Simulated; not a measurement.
This Mg3ZnO4 structure is the end of a relaxation. The cell was found from a structure generator's guess, not taken from experiment.

All numbers below come from an electronic-structure code, DFT PBE, scalar-relativistic, plane waves, PAW. Cutoff 420 eV, Γ-centred mesh, Gaussian smearing, no spin polarisation.

```
Mg Zn O
1.0
     3.02475    0.00000    0.00000
     0.00000    3.02475    0.00000
     0.00000    0.00000    8.54080
Mg Zn O
3 1 4
Direct
  0.50000 0.50000 0.75058
  0.00000 0.00000 0.50000
  0.50000 0.50000 0.24942
  0.00000 0.00000 0.00000
  0.00000 0.00000 0.25270
  0.50000 0.50000 0.00000
  0.00000 0.00000 0.74730
  0.50000 0.50000 0.50000
```

The zero of energy is the elements' standard structures at the same level (O₂ as a molecule); no fitted shifts are applied.

Problem. Find its symmetry and describe it.

Solution. P4/mmm (No. 123), with Mg and Zn ordered on rock salt sites. Conventional cell: a = 3.025 Å, c = 8.541 Å. Mg on a site of symmetry 4mm is surrounded by 6 O at 2.13–2.14 Å; Mg on a site of symmetry 4/mmm is surrounded by 6 O at 2.11–2.14 Å; Zn has 6 O at 2.14–2.16 Å; O on a site of symmetry 4mm has 5 Mg at 2.11–2.14 Å and 1 Zn at 2.16 Å; 2 more sites not described.

Problem. What is its formation energy per atom?

Solution. −2.334 eV/atom. A negative formation energy is needed for stability but isn't enough: competing phases decide.

Problem. Is it a metal?

Solution. No, the gap on the 10×10×4 mesh is 2.48 eV.

Problem. From what recipe could a structure generator have reached it?

Solution. One such recipe: species swapped into a database cell of SnTe4Pb3 (P4/mmm, No. 123). Other recipes can lead to the same cell.

The last run used a 10×10×4 mesh (in the run's order of axes) for its 8-atom cell and Gaussian smearing of 0.02 eV. Kohn–Sham gaps at this level usually fall short of measured ones. A structure relaxed within its symmetry needn't be a true minimum.

Cost: of two of the runs behind this (PBE cell relaxation; inputs of 8 atoms), the shorter took 27 s of wall time and the longer 60 s, on one thread of Intel Xeon at 2.7 GHz. Launch command: `dft run input.yaml --threads 1 --pin off --max-ram 2560MiB --backend cpu --events-out ev --progress --plain --runs-dir out`. The hosts were shared with other jobs. The program was a development build.
